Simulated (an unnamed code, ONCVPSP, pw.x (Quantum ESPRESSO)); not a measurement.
# What a changed setting does to a pw.x run (diamond Os)

Potential: optimised norm-conserving Vanderbilt (ONCV), ONCVPSP 4.0.1.1 (patched build), PBEsol; core [Kr] 4d10 4f14, reference 5s2 5p6 5d6 6s2; waves: 5s+6s: rc 1.85 bohr, ncon 4, nbas 7, qcut 7.9 1/bohr, 2 projectors; 5p: rc 1.70 bohr, ncon 4, nbas 8, qcut 9 1/bohr, 3 projectors, debl 3.6 Ha; 5d: rc 2.10 bohr, ncon 3, nbas 7, qcut 8 1/bohr, 3 projectors, debl 4 Ha; local part: polynomial inside 1.30 bohr (lpopt 5, dvloc0 0 Ha); core correction: polynomial model core, fcfact 0.18.

The reference run (k-mesh 8³, cutoffs 70/280 Ry, Fermi–Dirac 0.01 Ry, mixing_beta 0.4, conv_thr 1e-9, no spin) gives -2.71 GPa at 20.823 Å³/atom, where all-electron LAPW gives 0.05 GPa. This run, with its own iteration cap, changes electron_maxstep to 6, a wrong or extreme entry chosen on purpose.

```
&control
  calculation='scf', prefix='x', pseudo_dir='./', outdir='./tmp', tstress=.true., disk_io='none'
/
&system
  ibrav=0, nat=2, ntyp=1, ecutwfc=70, ecutrho=280, nbnd=26,
  occupations='smearing', smearing='fd', degauss=0.01
/
&electrons
  conv_thr=1e-09, mixing_beta=0.4, electron_maxstep=6
/
ATOMIC_SPECIES
Os 1.0 Os.UPF
CELL_PARAMETERS angstrom
  0.00000000 2.75115103 2.75115103
  2.75115103 0.00000000 2.75115103
  2.75115103 2.75115103 0.00000000
ATOMIC_POSITIONS crystal
Os 0.0000 0.0000 0.0000
Os 0.2500 0.2500 0.2500
K_POINTS automatic
8 8 8 0 0 0
```

```bash
pw.x < Os.scf.in > Os.scf.out
```

Q: How does the run end?

A: It does not reach self-consistency within its iteration cap.

```
Message from routine setup:
     using ibrav=0 with symmetry is DISCOURAGED, use correct ibrav instead
     lattice parameter (alat)  =       7.3524  a.u.
     unit-cell volume          =     281.0411 (a.u.)^3
     number of electrons       =        32.00
     number of Kohn-Sham states=           26
     kinetic-energy cutoff     =      70.0000  Ry
     charge density cutoff     =     280.0000  Ry
     scf convergence threshold =      1.0E-09
     Exchange-correlation= PBESOL
     number of k points=    29  Fermi-Dirac smearing, width (Ry)=  0.0100
     iteration #  1     ecut=    70.00 Ry     beta= 0.40
     total energy              =    -399.03150108 Ry
     estimated scf accuracy    <       0.05260988 Ry
     iteration #  2     ecut=    70.00 Ry     beta= 0.40
     total energy              =    -399.02692776 Ry
     estimated scf accuracy    <       0.01477665 Ry
     iteration #  3     ecut=    70.00 Ry     beta= 0.40
     total energy              =    -399.02805080 Ry
     estimated scf accuracy    <       0.00015576 Ry
     iteration #  4     ecut=    70.00 Ry     beta= 0.40
     total energy              =    -399.02807384 Ry
     estimated scf accuracy    <       0.00002697 Ry
     iteration #  5     ecut=    70.00 Ry     beta= 0.40
     total energy              =    -399.02807380 Ry
     estimated scf accuracy    <       0.00000306 Ry
     iteration #  6     ecut=    70.00 Ry     beta= 0.40
     total energy              =    -399.02807476 Ry
     estimated scf accuracy    <       0.00000051 Ry
     convergence NOT achieved after   6 iterations: stopping
     Message from routine punch:
     Nothing written, as per user request (disk_io='none')
```

The run took about 22 s on one core of a shared host (Intel(R) Xeon(R) Platinum 8375C CPU @ 2.90GHz, 128 threads, 992 GiB, load 71).

Quantum ESPRESSO was version 7.5.
